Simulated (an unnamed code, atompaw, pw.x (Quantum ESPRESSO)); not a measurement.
**zirconium: does the PAW (atompaw) potential hold in the solid?**

| Property | Result |
| --- | --- |
| Element | zirconium |
| Generator | atompaw 4.2.0.5 |
| Type | PAW |
| Functional | PBE |
| Relativity | scalar-relativistic |
| Frozen core | [Ar] 3d10 |
| Valence charge | 12 |
| Reference configuration | 4s2 4p6 4d2 5s2 5p0 |
| Partial waves | 4s (bound): rc 2.25 bohr; 5s (bound): rc 1.60 bohr; 4p (bound): rc 1.80 bohr; 5p (bound, empty): rc 2.50 bohr; 4d (bound): rc 2.20 bohr; 4d channel at 0.25 Ry: rc 2.20 bohr |
| Local potential | bessel scheme, radius 1.80 bohr |
| Core correction | smooth core density matched at 1.95 bohr |
| Augmentation charge | besselshape compensation charge, radius 2.10 bohr; PAW radius 2.50 bohr; waves and projectors: custom polynom gramschmidtortho |

Crystal test: bcc Zr in pw.x 7.5, no spin, 13³ k-points, Fermi–Dirac smearing 0.01 Ry, cutoffs 50/500 Ry. The lattice is a test structure that the element need not adopt, and mesh and smearing are coarse.

pw.x input:

```
&control
  calculation='scf', prefix='x', pseudo_dir='./', outdir='./tmp', tstress=.true., disk_io='none'
/
&system
  ibrav=0, nat=1, ntyp=1, ecutwfc=50, ecutrho=500, nbnd=14,
  occupations='smearing', smearing='fd', degauss=0.01
/
&electrons
  conv_thr=1e-09, mixing_beta=0.4, electron_maxstep=70
/
ATOMIC_SPECIES
Zr 1.0 Zr.UPF
CELL_PARAMETERS angstrom
  -1.79344322 1.79344322 1.79344322
  1.79344322 -1.79344322 1.79344322
  1.79344322 1.79344322 -1.79344322
ATOMIC_POSITIONS crystal
Zr 0.0000 0.0000 0.0000
K_POINTS automatic
13 13 13 0 0 0
```

```bash
pw.x < Zr.scf.in > Zr.scf.out
```

Q: How does the run end?

A: It converges; the pressure is -0.07 GPa against -0.34 GPa from all-electron LAPW.  The log shows:

```
     lattice parameter (alat)  =       5.8701  a.u.
     unit-cell volume          =     155.7111 (a.u.)^3
     number of electrons       =        12.00
     number of Kohn-Sham states=           14
     kinetic-energy cutoff     =      50.0000  Ry
     charge density cutoff     =     500.0000  Ry
     scf convergence threshold =      1.0E-09
     Exchange-correlation= SLA PW PBX PBC
     number of k points=    84  Fermi-Dirac smearing, width (Ry)=  0.0100
     iteration #  1     ecut=    50.00 Ry     beta= 0.40
     total energy              =    -307.20969040 Ry
     estimated scf accuracy    <       0.01830454 Ry
     iteration #  2     ecut=    50.00 Ry     beta= 0.40
     total energy              =    -307.21060745 Ry
     estimated scf accuracy    <       0.00154385 Ry
     iteration #  3     ecut=    50.00 Ry     beta= 0.40
     total energy              =    -307.21100040 Ry
     estimated scf accuracy    <       0.00011892 Ry
     iteration #  4     ecut=    50.00 Ry     beta= 0.40
     total energy              =    -307.21101282 Ry
     estimated scf accuracy    <       0.00000462 Ry
     iteration #  5     ecut=    50.00 Ry     beta= 0.40
     total energy              =    -307.21101328 Ry
     estimated scf accuracy    <       0.00000040 Ry
     iteration #  6     ecut=    50.00 Ry     beta= 0.40
     total energy              =    -307.21101334 Ry
     estimated scf accuracy    <          6.3E-09 Ry
     iteration #  7     ecut=    50.00 Ry     beta= 0.40
     total energy              =    -307.21101334 Ry
     estimated scf accuracy    <          2.4E-09 Ry
     iteration #  8     ecut=    50.00 Ry     beta= 0.40
     the Fermi energy is    13.7677 ev
!    total energy              =    -307.21101334 Ry
     estimated scf accuracy    <          5.0E-11 Ry
     smearing contrib. (-TS)   =      -0.00847331 Ry
     convergence has been achieved in   8 iterations
          total   stress  (Ry/bohr**3)                   (kbar)     P=       -0.67
     Message from routine punch:
     Nothing written, as per user request (disk_io='none')
```

Time and hardware: one of the runs behind this, made with atompaw, took 12 s (wall time) on one thread of Intel Xeon Platinum 8259CL. The command was `atompaw < Zr.input > Zr.log`. The host was shared with other jobs.
